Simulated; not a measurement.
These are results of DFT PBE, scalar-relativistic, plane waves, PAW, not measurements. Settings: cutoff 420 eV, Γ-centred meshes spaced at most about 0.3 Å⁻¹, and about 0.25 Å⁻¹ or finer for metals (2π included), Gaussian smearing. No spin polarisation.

Each guess is relaxed in cell and atoms at zero pressure, on a coarse mesh first where it starts far from rest and then on a converged one. The steps can't lower the symmetry of the start, but it can rise. Energies are static (0 K, no zero-point motion).

Two unrelaxed guesses for InSb2As3:

A.

```yaml
crystal:
  lattice:
    - [0.00000, 5.37509, 5.37509]
    - [5.37509, 0.00000, 5.37509]
    - [5.37509, 5.37509, 0.00000]
  atoms:
    - { symbol: In, position: [0.00000, 0.00000, 0.00000] }
    - { symbol: In, position: [0.25000, 0.25000, 0.25000] }
    - { symbol: Sb, position: [0.62500, 0.62500, 0.62500] }
    - { symbol: Sb, position: [0.62500, 0.62500, 0.12500] }
    - { symbol: Sb, position: [0.62500, 0.12500, 0.62500] }
    - { symbol: Sb, position: [0.12500, 0.62500, 0.62500] }
    - { symbol: As, position: [0.12500, 0.12500, 0.12500] }
    - { symbol: As, position: [0.12500, 0.12500, 0.62500] }
    - { symbol: As, position: [0.12500, 0.62500, 0.12500] }
    - { symbol: As, position: [0.62500, 0.12500, 0.12500] }
    - { symbol: As, position: [0.75000, 0.75000, 0.75000] }
    - { symbol: As, position: [0.50000, 0.50000, 0.50000] }
```

B.

```yaml
crystal:
  lattice:
    - [4.85367, 0.00000, 0.00000]
    - [0.00000, 4.85367, 0.00000]
    - [0.00000, 0.00000, 7.29611]
  atoms:
    - { symbol: In, position: [0.00000, 0.00000, 0.00000] }
    - { symbol: Sb, position: [0.00000, 0.00000, 0.27280] }
    - { symbol: Sb, position: [0.00000, 0.00000, 0.72720] }
    - { symbol: As, position: [0.50000, 0.00000, 0.50000] }
    - { symbol: As, position: [0.00000, 0.50000, 0.50000] }
    - { symbol: As, position: [0.50000, 0.50000, 0.00000] }
```

Question: Do they relax into the same structure? If not, which is lower?

Answer: No. B ends lower, by 0.55 eV/atom. A: Fd-3m at 25.9 Å³/atom → Fd-3m at 36.5 Å³/atom; B: P4/mmm at 28.6 Å³/atom → P4/mmm at 27.7 Å³/atom. The shortest distance is 2.61 Å (In–As and Sb–As) in the end of A and 2.80 Å (In–As and As–As) in the end of B. End of A. Conventional cell: a = 12.058 Å. In is surrounded by 4 As at 2.61 Å; Sb has 2 As at 2.61 Å; As on a site of symmetry -3m is surrounded by 2 In at 2.61 Å; 1 more site not described. End of B. Conventional cell: a = 3.962 Å, c = 10.596 Å. In is surrounded by 4 As at 2.80 Å and 2 Sb at 3.05 Å; Sb has 4 As at 3.00 Å and 1 In at 3.05 Å; around As on a site of symmetry mmm lie 4 As at 2.80 Å and 4 Sb at 3.00 Å; 1 more site not described.

Ends held by symmetry can be saddle points. Neither end is the lowest form computed: that has space group Cm (No. 8) and lies 0.37 eV/atom below the better end. Even the lowest of the cells shown lies +0.36 eV/atom against the elements. These runs have no spin–orbit coupling, which can matter for Sb. Some structure types and database cells were kept out of the candidates from the start, so a known form may be missing.
